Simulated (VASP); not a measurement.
**GeH: phonons with vdW-DF-cx**

Crystal: GeH.

```
Ge H
1.0
     4.02758    0.00000    0.00000
    -2.01379    3.48798    0.00000
     0.00000    0.00000    5.07266
Ge H
2 2
Direct
  0.33333 0.66667 0.57211
  0.66667 0.33333 0.42789
  0.33333 0.66667 0.87754
  0.66667 0.33333 0.12246
```

Measurements of this composition are mostly on another form, of space group No. 186.

```yaml
Program: VASP 6.6.1
Task: phonons
Functional: vdW-DF-cx
Potentials_or_basis: VASP PAW PBE potentials, release 64 (Ge_d, H)
Cutoff: 600 eV
k_mesh: 9 × 9 × 6
Occupations: gaussian, width 0.05 eV
Spin: no spin polarisation
Further_INCAR_settings: ALGO = Normal; EDIFF = 1e-08; IBRION = 6; POTIM = 0.015; NSW = 1
```

* Relaxed volume: 17.66 Å³/atom
* Relaxed cell: a = 4.025 Å, b = 4.025 Å, c = 5.035 Å, α = 90.00°, β = 90.00°, γ = 120.00°
* Space group after relaxing (to 0.05 Å): P-3m1 (No. 164)
* Highest phonon frequency at Γ, LO-TO splitting left out: 2020 cm⁻¹

Step by step:
```
step  energy change (eV)  largest force (eV/Å)  pressure (GPa)  volume (Å³)
   1              0.0000                0.0044           -0.09        71.26
   2              0.0000                0.0113           -0.01        71.15
   3              0.0000                0.0111           -0.01        71.16
   4              0.0000                0.0101            0.01        71.11
   5              0.0000                0.0046            0.00        71.13
   6              0.0000                0.0035            0.00        71.13
   7              0.0000                0.0002           -0.02        71.12
   8              0.0000                0.0022           -0.01        71.11
   9             -0.0001                0.0094            0.00        71.07
  10             -0.0001                0.0092            0.01        71.07
  11             -0.0001                0.0084            0.00        71.05
  12             -0.0001                0.0075            0.01        71.02
  13             -0.0001                0.0067            0.03        70.95
  14             -0.0001                0.0052            0.06        70.81
  15             -0.0001                0.0040            0.05        70.80
  16             -0.0001                0.0059            0.04        70.75
  17             -0.0001                0.0109            0.01        70.67
  18             -0.0001                0.0014            0.00        70.65
```

Final structure:
```
Ge H
1.0
     4.02529    0.00000    0.00000
    -2.01264    3.48600    0.00000
     0.00000    0.00000    5.03478
Ge H
2 2
Direct
  0.33333 0.66667 0.57266
  0.66667 0.33333 0.42734
  0.33333 0.66667 0.88026
  0.66667 0.33333 0.11974
```

Phonon frequencies in cm⁻¹ (negative: imaginary):
```
              q point                                  frequencies
(0.000, 0.000, 0.000)  0 0 0 225 292 292 451 451 679 679 2009 2020
```

Run time: 44 min on 1 thread of Intel(R) Xeon(R) Platinum 8488C (Sapphire Rapids), with other jobs on the host, peak memory 0.7 GiB.

Caveat: the PAW data sets were made with another functional, which shifts forces and pressure a little.
